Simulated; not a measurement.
Level of theory: DFT PBE, scalar-relativistic, plane waves, PAW. Settings: cutoff 420 eV, Γ-centred meshes spaced at most about 0.3 Å⁻¹, and about 0.25 Å⁻¹ or finer for metals (2π included), Gaussian smearing. No spin polarisation.

These are static total energies at zero pressure.

Compare these two cells of HfZr2Se4, each relaxed at this level.

A.

```xyz
7
Lattice="1.9201 1.1086 13.0801 -1.9201 1.1086 13.0801 0.0000 -2.2171 13.0801" Properties=species:S:1:pos:R:3 pbc="T T T"
Zr    0.0000    0.0000   22.9788
Zr    0.0000    0.0000   16.2615
Hf    0.0000    0.0000    0.0000
Se    0.0000    0.0000   34.5153
Se    0.0000    0.0000    4.7250
Se    0.0000    0.0000   27.6968
Se    0.0000    0.0000   11.5435
```

B.

```xyz
7
Lattice="7.2123 -1.8291 0.0000 7.2123 1.8291 0.0000 -3.0714 0.0000 6.0163" Properties=species:S:1:pos:R:3 pbc="T T T"
Zr    2.7352    0.0000    1.8266
Zr    8.6180    0.0000    4.1897
Hf    0.0000    0.0000    0.0000
Se    5.1864    0.0000    0.2034
Se    6.1667    0.0000    5.8128
Se    0.1564    0.0000    2.6527
Se   11.1967    0.0000    3.3636
```

**Question.** Which would you expect to be lower, and how large is the difference?

**Answer.** B is lower, by 186 meV/atom. A has space group R-3m (No. 166), 23.9 Å³/atom and no gap on its mesh; B has space group C2/m (No. 12), 22.7 Å³/atom and no gap. In A, around Zr lie 6 Se at 2.70–2.76 Å; Hf has 6 Se at 2.70 Å; around Se on its first site lie 3 Zr at 2.70 Å; 1 more site not described. In B, Zr has 6 Se at 2.70–2.94 Å, 2 Zr at 3.27 Å and 1 Hf at 3.29 Å; Hf is surrounded by 6 Se at 2.66–2.74 Å and 2 Zr at 3.29 Å; around Se on its first site lie 2 Hf at 2.74 Å and 3 Zr at 2.82–2.94 Å; 1 more site not described. Both come from invented guesses.

No dispersion correction is applied, so the spacing and binding between layers, chains or molecules are poorly described (R-3m), and this can change margins and order among such cells. Spin–orbit coupling, which can matter for Hf, is left out. Cells relaxed within their symmetry can be saddle points.
